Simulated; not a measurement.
## Mo started on a Ga site in zincblende GaAs, 64 atoms, charge +3

Level of theory: DFT, PBEsol, PAW, plane waves.

Command:

```sh
dft run in.yaml --threads 8 --pin off --max-ram 118750MiB --runs-dir r --events-out ev --progress --plain --backend cuda --devices 0, --max-vram 170GiB
```

The input less its lattice and atoms:

```yaml
crystal:
  symmetry: { detect: false }
kpoints:
  mp_grid: { grid: [1, 1, 1], shift: [0.25, 0.25, 0.25] }
hamiltonian:
  xc: pbesol
total_charge: 3
scf:
  occupations: { method: fermi_dirac, width: 0.01 }
relax:
  f_tol: 0.03
  max_steps: 80
  escape_saddle: false
  adjacent_minimum: "off"
output:
  forces: true
  eigenvalues: true
  populations: true
  charged_corrections: { epsilon: 12.9 }
```

Start:

```
Ga Mo As
1.0
    11.32000    0.00000    0.00000
     0.00000   11.32000    0.00000
     0.00000    0.00000   11.32000
Ga Mo As
31 1 32
Direct
  0.00367 0.99605 0.99709
  0.00097 0.99868 0.49854
  0.00099 0.50022 0.00196
  0.00073 0.50150 0.49812
  0.50023 0.99789 0.99884
  0.50218 0.99757 0.50096
  0.49906 0.49967 0.00316
  0.25011 0.24898 0.99807
  0.25058 0.25008 0.50116
  0.24997 0.75043 0.99913
  0.24707 0.74970 0.50238
  0.74845 0.24603 0.00194
  0.74488 0.25063 0.49794
  0.75131 0.75135 0.00081
  0.74996 0.74917 0.49911
  0.25066 0.00360 0.25135
  0.24953 0.00253 0.75190
  0.25076 0.49806 0.24580
  0.25057 0.49926 0.74840
  0.74763 0.99757 0.25286
  0.74971 0.00119 0.75288
  0.75096 0.49564 0.24961
  0.75049 0.50016 0.75302
  0.00281 0.24859 0.25074
  0.99894 0.25023 0.74886
  0.00147 0.75236 0.24720
  0.99818 0.74943 0.74864
  0.49847 0.24658 0.25006
  0.50340 0.24864 0.74936
  0.50018 0.74673 0.24893
  0.49980 0.74997 0.75108
  0.50000 0.49951 0.49918
  0.12589 0.12496 0.12744
  0.12432 0.12588 0.62632
  0.12704 0.62562 0.12705
  0.12538 0.62525 0.62426
  0.62812 0.12768 0.12708
  0.62529 0.12518 0.62671
  0.62499 0.62561 0.12568
  0.62707 0.62572 0.62320
  0.37390 0.37860 0.12759
  0.37744 0.37181 0.62409
  0.37224 0.87472 0.12633
  0.37594 0.87619 0.62448
  0.87716 0.37327 0.12530
  0.87490 0.37409 0.62643
  0.87301 0.87301 0.12744
  0.87596 0.87340 0.62584
  0.37572 0.12671 0.37566
  0.37376 0.12420 0.87725
  0.37574 0.62296 0.37544
  0.37248 0.62879 0.87481
  0.87381 0.12352 0.37401
  0.87491 0.12662 0.87242
  0.87504 0.62214 0.37443
  0.87615 0.62155 0.87226
  0.12554 0.37263 0.37627
  0.12770 0.37361 0.87572
  0.12621 0.87353 0.37543
  0.12528 0.87447 0.87085
  0.62682 0.37681 0.37404
  0.62329 0.37655 0.87724
  0.62864 0.87514 0.37366
  0.62719 0.87656 0.87849
```

Steps:

```tsv
step	energy less the first (eV)	largest force component (eV/Å)
start	0.000	0.958
1	-0.685	0.258
2	-0.758	0.106
3	-0.766	0.043
4	-0.768	0.012
```

A structure on the way, about -0.68 eV from the start:

```
Ga Mo As
1.0
    11.32000    0.00000    0.00000
     0.00000   11.32000    0.00000
     0.00000    0.00000   11.32000
Ga Mo As
31 1 32
Cartesian
  0.0165 11.3108 11.3164
  0.0068 0.0073 5.6653
  0.0154 5.6629 0.0183
  11.3166 5.6724 5.6433
  5.6725 11.3055 0.0021
  5.6635 11.3037 5.6725
  5.6667 5.6433 0.0157
  2.8174 2.8108 11.3037
  2.8120 2.8189 5.6377
  2.8560 8.4982 11.3098
  2.7934 8.5123 5.7073
  8.5018 2.8046 0.0146
  8.4965 2.8252 5.6862
  8.5176 8.5110 0.0275
  8.5057 8.4959 5.6314
  2.8279 0.0159 2.8148
  2.8288 0.0077 8.5216
  2.8209 5.6148 2.7803
  2.8164 5.6852 8.5119
  8.4999 11.2994 2.8558
  8.5184 0.0287 8.5170
  8.5220 5.6681 2.8180
  8.5202 5.6263 8.5323
  0.0095 2.8114 2.8159
  11.2987 2.8375 8.4951
  0.0055 8.5220 2.8208
  0.0036 8.5025 8.4940
  5.6321 2.7902 2.8160
  5.7087 2.8064 8.5015
  5.6971 8.4746 2.8113
  5.6274 8.5094 8.5175
  5.6470 5.6392 5.6595
  1.4098 1.4067 1.4050
  1.4129 1.4179 7.1008
  1.4227 7.1028 1.4151
  1.4003 7.0566 7.0675
  7.0990 1.4033 1.4225
  7.0734 1.3950 7.0686
  7.0819 7.0530 1.3986
  7.0244 7.0119 7.0128
  4.2359 4.2251 1.3929
  4.2620 4.2454 7.0673
  4.2524 9.8938 1.4263
  4.2415 9.9195 7.0759
  9.9111 4.2365 1.4081
  9.9172 4.2557 7.0647
  9.9228 9.9222 1.4143
  9.8884 9.8905 7.0850
  4.2443 1.3895 4.2466
  4.2571 1.4117 9.9111
  4.2573 7.0480 4.2744
  4.2615 7.0596 9.9243
  9.9018 1.4145 4.2473
  9.9274 1.4155 9.9266
  9.9201 7.0761 4.2342
  9.9012 7.0820 9.9019
  1.3922 4.2352 4.2320
  1.4131 4.2355 9.9005
  1.4196 9.9106 4.2476
  1.4137 9.9009 9.9154
  7.0810 4.2728 4.2630
  7.0731 4.2368 9.9290
  7.0698 9.9111 4.2452
  7.1024 9.8961 9.8992
```

End:

```
Ga Mo As
1.0
    11.32000    0.00000    0.00000
     0.00000   11.32000    0.00000
     0.00000    0.00000   11.32000
Ga Mo As
31 1 32
Direct
  0.00042 0.99978 0.00039
  0.00136 0.00054 0.50009
  0.00133 0.49946 0.00117
  0.00116 0.49902 0.49980
  0.50023 0.00068 0.00122
  0.49986 0.00049 0.49964
  0.49979 0.49917 0.00100
  0.24950 0.24883 0.00084
  0.24846 0.24760 0.49757
  0.25036 0.75133 0.00022
  0.24730 0.75253 0.50407
  0.75204 0.24981 0.00007
  0.75329 0.24646 0.50421
  0.75130 0.75059 0.00181
  0.75458 0.75389 0.49554
  0.24944 0.00012 0.24938
  0.25052 0.99946 0.75196
  0.24845 0.49711 0.24844
  0.24727 0.50352 0.75311
  0.75213 0.99960 0.25023
  0.75131 0.00124 0.75120
  0.75331 0.50362 0.24709
  0.75457 0.49498 0.75441
  0.00083 0.24879 0.24936
  0.00036 0.24963 0.75198
  0.00022 0.75128 0.25035
  0.00203 0.75056 0.75121
  0.49780 0.24781 0.24827
  0.50415 0.24654 0.75312
  0.50428 0.75268 0.24707
  0.49573 0.75385 0.75441
  0.49457 0.49392 0.49436
  0.12473 0.12411 0.12468
  0.12551 0.12463 0.62696
  0.12540 0.62635 0.12535
  0.12397 0.62398 0.62456
  0.62711 0.12476 0.12531
  0.62469 0.12322 0.62463
  0.62469 0.62402 0.12380
  0.61459 0.61389 0.61444
  0.37462 0.37396 0.12403
  0.37617 0.37548 0.62719
  0.37473 0.87483 0.12523
  0.37550 0.87611 0.62448
  0.87549 0.37403 0.12524
  0.87684 0.37467 0.62462
  0.87597 0.87520 0.12521
  0.87480 0.87404 0.62685
  0.37464 0.12339 0.37437
  0.37472 0.12467 0.87541
  0.37618 0.62680 0.37596
  0.37539 0.62401 0.87667
  0.87553 0.12463 0.37466
  0.87593 0.12462 0.87586
  0.87683 0.62388 0.37541
  0.87478 0.62620 0.87465
  0.12414 0.37389 0.37453
  0.12539 0.37401 0.87538
  0.12537 0.87474 0.37461
  0.12530 0.87526 0.87589
  0.62746 0.37542 0.37608
  0.62459 0.37479 0.87667
  0.62472 0.87616 0.37531
  0.62696 0.87407 0.87465
```

Self-consistency was reached.

Time: 5.3 s of wall time on one NVIDIA GB200 with 8 processor threads, on a host shared with other runs; peak host memory 2.1 GiB.

(1) How much energy did the relaxation gain, and which atom moved most?

The run had no spin, and a state with a moment may lie lower. The one k point has no symmetry partners, which can distort the end along one axis.

Answers

(1) 0.77 eV in 4 steps, from a start with small random displacements; atom 40 (As) moved 0.22 Å, the median atom 0.04 Å (drift of the whole cell removed).
